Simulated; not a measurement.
# Time and memory for CaSiO3

```yaml
crystal:
  lattice:
    - [6.6501, 0.0, 0.0]
    - [1.5945071218, 6.5044105066, 0.0]
    - [1.0594035342, 3.0804726326, 8.7093234221]
  atoms:
    - { symbol: Ca, position: [0.7371905082, 0.7564740604, 0.0002673236] }
    - { symbol: Ca, position: [0.2628094918, 0.2435259396, 0.9997326764] }
    - { symbol: Ca, position: [0.5742835791, 0.92053744, 0.3356093602] }
    - { symbol: Ca, position: [0.4257164209, 0.07946256, 0.6643906398] }
    - { symbol: Ca, position: [0.9116910875, 0.2678802281, 0.3518978208] }
    - { symbol: Ca, position: [0.0883089125, 0.7321197719, 0.6481021792] }
    - { symbol: Si, position: [0.456982231, 0.4762637151, 0.3016863744] }
    - { symbol: Si, position: [0.543017769, 0.5237362849, 0.6983136256] }
    - { symbol: Si, position: [0.2287355702, 0.7256351842, 0.0156070984] }
    - { symbol: Si, position: [0.7712644298, 0.2743648158, 0.9843929016] }
    - { symbol: Si, position: [0.1064652735, 0.8365919294, 0.2947998375] }
    - { symbol: Si, position: [0.8935347265, 0.1634080706, 0.7052001625] }
    - { symbol: O, position: [0.5452146221, 0.2276185386, 0.4045586284] }
    - { symbol: O, position: [0.4547853779, 0.7723814614, 0.5954413716] }
    - { symbol: O, position: [0.6402216652, 0.6114308721, 0.2636582002] }
    - { symbol: O, position: [0.3597783348, 0.3885691279, 0.7363417998] }
    - { symbol: O, position: [0.3622908448, 0.4918337412, 0.137517175] }
    - { symbol: O, position: [0.6377091552, 0.5081662588, 0.862482825] }
    - { symbol: O, position: [0.1124741156, 0.6565000133, 0.9043873872] }
    - { symbol: O, position: [0.8875258844, 0.3434999867, 0.0956126128] }
    - { symbol: O, position: [0.3724614921, 0.9006832075, 0.9398954843] }
    - { symbol: O, position: [0.6275385079, 0.0993167925, 0.0601045157] }
    - { symbol: O, position: [0.0432457569, 0.808130458, 0.1358481904] }
    - { symbol: O, position: [0.9567542431, 0.191869542, 0.8641518096] }
    - { symbol: O, position: [0.9113166452, 0.8810617504, 0.4079704382] }
    - { symbol: O, position: [0.0886833548, 0.1189382496, 0.5920295618] }
    - { symbol: O, position: [0.2332037452, 0.0279939847, 0.2572916794] }
    - { symbol: O, position: [0.7667962548, 0.9720060153, 0.7427083206] }
    - { symbol: O, position: [0.2528628169, 0.593698561, 0.3889142758] }
    - { symbol: O, position: [0.7471371831, 0.406301439, 0.6110857242] }
kpoints:
  mp_grid: { grid: [3, 3, 3] }
scf:
  occupations: { method: fixed }
hamiltonian:
  xc: pbe
  pseudopotentials: { kind: paw }
output:
  forces: true
dielectric:
  field_mesh: kpoints
```

```sh
dft run input.yaml --threads 4 --pin off --max-ram 8192MiB --backend cpu --events-out ev --progress --plain --runs-dir out
```

It runs on 4 threads of Intel Xeon Platinum 8375C CPU @ 2.90GHz (Ice Lake) (x86_64; 48 cores open to the job, memory cap 8.0 GiB, no GPU), a shared host with a load of 0.4 a core.

Question: Estimate the wall time and the peak memory.

Answer: About 3.4 min of wall time (13 min of CPU time) and 3.1 GiB. The run holds 192 valence electrons in 126 bands, about 7377 plane waves a k-point and 14 irreducible k-points, and took 12 SCF iterations, followed by the linear response to a field. Times on a shared host vary by tens of per cent.
